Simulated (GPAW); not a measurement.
**SnO2: relaxation of cell and atoms with RPBE+D3(BJ)+ATM**

The system is SnO2.

```
Sn O
1.0
     3.02327    0.00000    0.00000
     0.00000    4.96468    0.00000
     0.00000    0.00000    5.97696
Sn O
1 2
Cartesian
  1.5116 2.4823 0.0000
  0.0000 2.4823 4.6364
  0.0000 2.4823 1.3405
```

The cell was built by a generator and needn't be a form met in nature.

```
Program             : GPAW 26.7.0
Task                : relaxation of cell and atoms
Functional          : RPBE
Dispersion          : D3(BJ)+ATM
Potentials or basis : the program's PAW data sets (release 1.2.1) made for this functional
Cutoff              : 800 eV
Basis               : pw
k mesh              : 6 × 4 × 3
Occupations         : fermi-dirac, width 0.05 eV
Spin                : no spin polarisation
Maxiter             : 150
Optimizer           : BFGS
Fmax                : 0.02 eV/Å
Max steps           : 60
Convergence         : density=1e-05 forces=0.0001
```

| Quantity | Value |
| --- | --- |
| Relaxed volume | 20.72 Å³/atom |
| Relaxed cell | a = 2.991 Å, b = 3.555 Å, c = 5.847 Å, α = 90.00°, β = 90.00°, γ = 90.00° |
| Space group after relaxing (to 0.05 Å) | Pmmm (No. 47) |
| Energy gained by relaxing | 15.9 meV/atom |
| Ionic steps | 24 |
| Pressure after relaxing | 0.0 GPa |
| Largest force after relaxing | 0.006 eV/Å |
| Band gap on the k mesh | 0.81 eV, indirect (least direct gap 0.92 eV) |
| Dispersion energy per atom | -0.552 eV |

Forces in eV/Å, atoms in the order of the input:
```
Sn   0.000  0.000  0.000
O    0.000  0.000  0.006
O    0.000  0.000 -0.006
```

Stress tensor (GPa, compression positive):
```
 0.11  0.00  0.00
 0.00 -0.02  0.00
 0.00  0.00  0.06
```

The path:
```tsv
step	energy change (eV)	largest force (eV/Å)	pressure (GPa)	volume (Å³)
1	0.0000	0.0863	-0.38	89.71
2	-0.0013	0.0648	-0.34	89.62
3	-0.0039	0.0212	-0.08	89.16
4	-0.0039	0.0155	-0.06	89.14
5	-0.0041	0.0243	0.08	88.95
6	-0.0042	0.0433	0.14	88.81
7	-0.0046	0.0997	0.32	88.17
8	-0.0055	0.1729	0.55	86.84
9	-0.0074	0.2374	0.73	84.53
10	-0.0114	0.2777	0.80	80.85
11	-0.0166	0.3144	0.87	77.33
12	-0.0227	0.3313	0.94	73.98
13	-0.0215	0.2959	1.02	70.79
14	-0.0276	0.1592	0.40	72.86
15	-0.0288	0.0711	0.03	72.82
16	-0.0291	0.0143	-0.25	72.66
17	-0.0292	0.0067	-0.29	72.57
18	-0.0298	0.0339	-0.50	71.82
19	-0.0310	0.0748	-0.72	70.71
20	-0.0355	0.1454	-1.19	67.27
21	-0.0403	0.1599	-1.40	62.40
22	-0.0445	0.1459	-1.00	62.06
23	-0.0478	0.0550	-0.11	63.12
24	-0.0477	0.0064	0.05	62.17
```

Final structure:
```xyz
3
Lattice="2.9908 0.0000 0.0000 0.0000 3.5552 0.0000 0.0000 0.0000 5.8472" Properties=species:S:1:pos:R:3 pbc="T T T"
Sn    1.4954    1.7776    0.0000
O     0.0000    1.7776    4.4960
O     0.0000    1.7776    1.3512
```

Levels at points of the mesh, in eV from the valence-band top:
```
           k point  band 9  band 10  band 11  band 12  band 13  band 14  band 15  band 16  band 17  band 18
(0.00, 0.00, 0.00)   -2.31    -2.05    -0.88    -0.71    -0.58     0.81     6.09     7.18     9.37    10.12
(0.00, 0.50, 0.00)   -4.16    -2.23    -1.46    -0.83    -0.54     2.45     3.13     8.64     9.83    10.86
(0.50, 0.00, 0.00)   -4.19    -3.65    -0.87    -0.61    -0.04     2.91     6.04     6.74     9.98    10.49
(0.50, 0.50, 0.00)   -4.00    -3.44    -1.74    -1.16     0.00     0.92     4.83     8.57     9.70    10.43
```

It took 12 min on 1 thread of Arm Neoverse V2, on a shared host, peak memory 0.43 GiB.

Caveat: the k mesh is coarse; the real-space grid changes only in steps as the cell moves; the volume moved by over 15 % at a fixed basis, so the end points are rough; spin-orbit coupling is left out, which moves the levels of the heavy elements; an odd mesh through Γ misses points on the zone boundary, where band edges often lie. A hybrid or GW would open this gap; RPBE tends to underestimate it.
